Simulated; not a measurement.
Method: DFT PBE, scalar-relativistic, plane waves, PAW. All cells share a 420 eV cutoff and Γ-centred k meshes spaced at most about 0.3 Å⁻¹ (about 0.25 or finer for metals, 2π included). No spin polarisation.

All energies are static (0 K, no zero-point motion).

Question: Which of these relaxed structures of Li3LaTe is the lowest in energy?
A.

Space group R3m:H (No. 160). a = 5.549 Å, b = 5.549 Å, c = 17.051 Å, α = 90.00°, β = 90.00°, γ = 120.00°
```csv
atom,site,symmetry,x,y,z
Li,9b,.m,0.5000,0.5000,0.0305
La,3a,3m,0.6667,0.3333,0.2116
Te,3a,3m,0.0000,0.0000,0.2306
```

B.

Space group I4mm (No. 107). a = 4.367 Å, b = 4.367 Å, c = 12.830 Å, α = 90.00°, β = 90.00°, γ = 90.00°
```
atom  site  symmetry       x       y       z
  Li    2a       4mm  0.0000  0.0000  0.4089
  Li    4b      2mm. 0.5000  0.0000  0.2667
  La    2a       4mm  0.0000  0.0000  0.0308
  Te    2a       4mm  0.5000  0.5000  0.1209
```

C.

Space group P4mm (No. 99). a = 4.354 Å, b = 4.354 Å, c = 6.392 Å, α = 90.00°, β = 90.00°, γ = 90.00°
```tsv
atom	site	symmetry	x	y	z
Li	2c	2mm.	0.0000	0.5000	0.4131
Li	1a	4mm	0.0000	0.0000	0.1320
La	1b	4mm	0.5000	0.5000	0.9008
Te	1a	4mm	0.0000	0.0000	0.7027
```

D.

Space group P4/mmm (No. 123). a = 3.825 Å, b = 3.825 Å, c = 10.594 Å, α = 90.00°, β = 90.00°, γ = 90.00°
| atom | site | symmetry | x | y | z |
| --- | --- | --- | --- | --- | --- |
| Li | 2h | 4mm | 0.5000 | 0.5000 | 0.2497 |
| Li | 1b | 4/mmm | 0.0000 | 0.0000 | 0.5000 |
| La | 1a | 4/mmm | 0.0000 | 0.0000 | 0.0000 |
| Te | 1d | 4/mmm | 0.5000 | 0.5000 | 0.5000 |

Answer: B. The next of these, C, lies 13 meV/atom higher. Counting La or Li atoms around Te (for each partner element, those within 1.25 times its shortest distance or 1.15 times the sum of covalent radii, where it is the nearest in units of that sum or under 1.3): B has Te 9; C has Te 9; A has Te 6; D has Te 6. All come from invented guesses.

The k mesh leaves some 4 meV/atom of noise in the energy of each metallic cell. Spin–orbit coupling, which can matter for Te, is left out. Cells relaxed within their symmetry can be saddle points. Some types were kept out of the candidates beforehand, so the set may lack a known form.
